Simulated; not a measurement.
All numbers below come from an electronic-structure code, DFT PBE, scalar-relativistic, plane waves, PAW. Settings: cutoff 420 eV, Γ-centred meshes spaced at most about 0.3 Å⁻¹, and about 0.25 Å⁻¹ or finer for metals (2π included), Gaussian smearing. No spin polarisation.

Each guess is relaxed in cell and atoms at zero pressure, on a coarse mesh first where it starts far from rest and then on a converged one. The steps can't lower the symmetry of the start, but it can rise. Energies are static (0 K, no zero-point motion).

Two unrelaxed guesses for GeP₅:

A.

```
CELL_PARAMETERS angstrom
4.21042 0.00000 0.00000
-2.10521 3.64633 0.00000
0.00000 0.00000 7.54263
ATOMIC_POSITIONS crystal
Ge 0.00000 0.00000 0.00000
P 0.50000 0.00000 0.00000
P 0.00000 0.50000 0.00000
P 0.50000 0.50000 0.00000
P 0.33333 0.66667 0.50000
P 0.66667 0.33333 0.50000
```

B.

```
CELL_PARAMETERS angstrom
5.95681 0.00000 0.00000
-2.97840 5.15875 0.00000
0.00000 0.00000 4.06695
ATOMIC_POSITIONS crystal
Ge 0.66667 0.33333 0.50000
P 0.15211 0.84789 0.00000
P 0.15211 0.30421 0.00000
P 0.69579 0.84789 0.00000
P 0.33333 0.66667 0.00000
P 0.00000 0.00000 0.50000
```

**Question.** Where do they end, and which end is lower?

**Answer.** A ends lower, by 0.36 eV/atom. A: P6/mmm at 19.3 Å³/atom → P6/mmm at 17.4 Å³/atom; B: P-6m2 at 20.8 Å³/atom → P-6m2 at 20.7 Å³/atom. Counting P atoms around Ge (those within 1.25 times the shortest such distance or 1.15 times the sum of covalent radii, 1.27 where that leaves under three; the shortest distance is added where it exceeds 1.18 times the sum of covalent radii), the end of A has Ge 6 from 3.1 Å and the end of B has Ge 21 from 3.8 Å. The end of A and the end of B both hold P–P bonds in all directions. End of A. Conventional cell: a = 6.141 Å, c = 3.196 Å. Around Ge lie 6 P at 3.07 Å and 2 Ge at 3.20 Å; around P on a site of symmetry mmm lie 4 P at 2.39 Å, 6 P at 3.07–3.20 Å and 2 Ge at 3.07 Å; P on a site of symmetry -6m2 is surrounded by 6 P at 2.39 Å. End of B. Conventional cell: a = 6.907 Å, c = 3.005 Å. Ge has 2 Ge at 3.01 Å; P on a site of symmetry mm2 has 1 P at 2.17 Å and 2 P at 2.36 Å; P on a site of symmetry -6m2 has 3 P at 2.17 Å; 1 more site not described.

Ends held by symmetry can be saddle points. Even the lowest of the cells shown lies +0.43 eV/atom against the elements. In P6/mmm, P-6m2 an odd number of electrons in the primitive cell allows no gap without spin; a larger cell or a magnetic state could open one. Some candidate types were left out of the draw beforehand, so a known form may be missing.
